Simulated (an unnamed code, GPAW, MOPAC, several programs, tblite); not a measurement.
## PbTe (honeycomb monolayer) from semi-empirical methods to plane-wave DFT

A free-standing honeycomb monolayer of PbTe, relaxed with r2SCAN in the unnamed code, was computed with several methods. The sheet's in-plane cell has a = 4.288 Å, b = 4.288 Å (γ = 120.0°), and its outermost atoms lie 1.68 Å apart along the normal. Pb is surrounded by 3 Te at 2.99 Å; Te is surrounded by 3 Pb at 2.99 Å. The cell comes from a prototype generator: it can be a known phase or a hypothetical one. Spin polarisation is off.

```cif
data_structure
_symmetry_space_group_name_H-M 'P 1'
_symmetry_Int_Tables_number 1
_cell_length_a 4.2878
_cell_length_b 4.2878
_cell_length_c 27.1582
_cell_angle_alpha 90.000
_cell_angle_beta 90.000
_cell_angle_gamma 120.000
_cell_volume 432.41
loop_
_atom_site_label
_atom_site_type_symbol
_atom_site_fract_x
_atom_site_fract_y
_atom_site_fract_z
_atom_site_occupancy
Pb1 Pb 0.33333 0.66667 0.27105 1
Te1 Te 0.66667 0.33333 0.33282 1
```
Two periodic directions, a and b.

Gaps and times are for a single point on this cell. Times are rough, from shared hosts (AMD EPYC 7R43 64-Core Processor), and each method has its own mesh and cell size. PM6 (MOPAC), PM7 (MOPAC), GFN1-xTB (tblite), GFN2-xTB (tblite) treat a cluster of cells at its zone centre, which samples few k points: where these miss a band edge, the gap comes out too large for that reason alone. Gaps from k meshes are read at a limited set of points (mesh, symmetry points, PBE's band edges), so each method's own least gap may be somewhat smaller. xTB and the PM methods were fitted mostly to molecules, and can miss a solid's gap by electronvolts. Minimal bases can be far off for gaps. GLLB-SC's gap includes the derivative discontinuity. d marks a direct gap, i an indirect one (no mark: not told apart), a dash a value that wasn't computed or didn't pass its checks.

```csv
method,kind,gap (eV),atoms computed,processor time
PM7 (MOPAC),semi-empirical,6.59,18,
PM6 (MOPAC),semi-empirical,4.96,18,
GFN1-xTB (tblite),tight binding,3.73,18,
GFN2-xTB (tblite),tight binding,3.45,18,
light PBE (260 eV and a coarse mesh),light plane-wave,1.64 d,2,4.6 s
PBE/single zeta (GPAW),small basis,1.75 i,2,
PBE,semilocal,1.66 d,2,24 s
r2SCAN,semilocal,2.05 d,2,54 s
GLLB-SC (GPAW),model potential,2.90,2,
```

Against r2SCAN (2.05 eV) and with closed or daggered gaps left aside, the nearest gap at the points sampled is that of PBE/single zeta (GPAW) (-0.30 eV) and the farthest that of PM7 (MOPAC) (+4.54 eV). r2SCAN is only a yardstick of convenience: semilocal gaps usually lie below measured ones, which GLLB-SC and hybrids aim to mend.

Spin-orbit coupling is left out; in compounds of Pb, Bi, Tl or Hg it can lower a gap by up to about 1 eV, split its edges or invert the bands.
